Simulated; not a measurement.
All numbers below come from DFT PBE, scalar-relativistic, plane waves, PAW. All cells share a 420 eV cutoff and Γ-centred k meshes spaced at most about 0.3 Å⁻¹ (about 0.25 or finer for metals, 2π included). No spin polarisation.

All energies are static (0 K, no zero-point motion).

Two relaxed structures of LiTa3O4:

A.

```
CELL_PARAMETERS angstrom
2.87517 0.00000 0.00000
-0.08242 2.92233 0.00000
-0.39918 -0.48268 10.85221
ATOMIC_POSITIONS crystal
Li 0.79504 0.98093 0.85976
Ta 0.63428 0.05828 0.38407
Ta 0.34353 0.43957 0.59789
Ta 0.08712 0.51295 0.08630
O 0.85752 0.95505 0.68357
O 0.59522 0.02210 0.14352
O 0.56490 0.48902 0.94878
O 0.12240 0.54209 0.29610
```

B.

```
CELL_PARAMETERS angstrom
2.85961 0.00000 0.00000
0.00000 2.91218 0.00000
0.00000 0.00000 10.89659
ATOMIC_POSITIONS crystal
Li 0.00000 0.00000 0.86638
Ta 0.50000 0.00000 0.38125
Ta 0.50000 0.50000 0.60252
Ta 0.00000 0.50000 0.08357
O 0.00000 0.00000 0.68684
O 0.50000 0.00000 0.14073
O 0.50000 0.50000 0.94272
O 0.00000 0.50000 0.29600
```

Question: Which form is favoured at zero pressure, and by what margin per atom?

Answer: A is lower, by 32 meV/atom. A has space group P1 (No. 1), 11.4 Å³/atom and no gap on its mesh; B has space group Pmm2 (No. 25), 11.3 Å³/atom and no gap. Counting O atoms around Li and Ta (those within 1.25 times the shortest such distance or 1.15 times the sum of covalent radii; a plus sign parts nearer from farther groups; a slash parts the counts of unlike sites), A has Li 3, Ta 4/4+1/7 and B has Li 1+4, Ta 4/4+1/7. In A, Li has 3 O at 1.89–1.93 Å, 2 O at 2.75–2.84 Å, 4 Li at 2.88–2.92 Å and 2 Ta at 2.94–2.97 Å; around Ta on its first site lie 4 O at 2.23–2.29 Å, 1 O at 2.61 Å, 1 Ta at 2.70 Å and 4 Ta at 2.88–2.92 Å; around O on its first site lie 1 Li at 1.93 Å and 4 Ta at 2.22–2.28 Å; 5 more sites not described. In B, Li has 1 O at 1.96 Å, 4 O at 2.20 Å and 2 Ta at 2.78 Å; Ta on its first site is surrounded by 4 O at 2.24 Å, 1 O at 2.62 Å and 6 Ta at 2.82–2.91 Å; O on its first site has 1 Li at 1.96 Å and 4 Ta at 2.24 Å; 5 more sites not described. Origin: A, invented, then shaken at random and relaxed again; B, invented.

These runs have no spin–orbit coupling, which can matter for Ta. Cells relaxed within their symmetry can be saddle points.

Lowering the symmetry from Pmm2 to P1 gains 32 meV/atom while keeping much the same layered arrangement, so A reads as a distorted variant of B rather than a different structure type. The clearest change is at lithium. In B it has one O at 1.96 Å and four at 2.20 Å, a rather loose fit for so small a cation, whereas in A it moves off centre to gain three short contacts at 1.89–1.93 Å. The shortest Ta–Ta contact around the first Ta site also contracts, from 2.82 to 2.70 Å, so stronger metal–metal bonding probably contributes; the total energies don't separate the two effects.

Charge counting leaves tantalum far below its usual pentavalent state, with electrons remaining in the 5d shell. This fits both the absence of a gap and Ta–Ta distances like those in the metal. The energy ordering doesn't show that such a reduced oxide would survive against disproportionation into tantalum metal and a lithium tantalate(V), which is the more familiar chemistry.
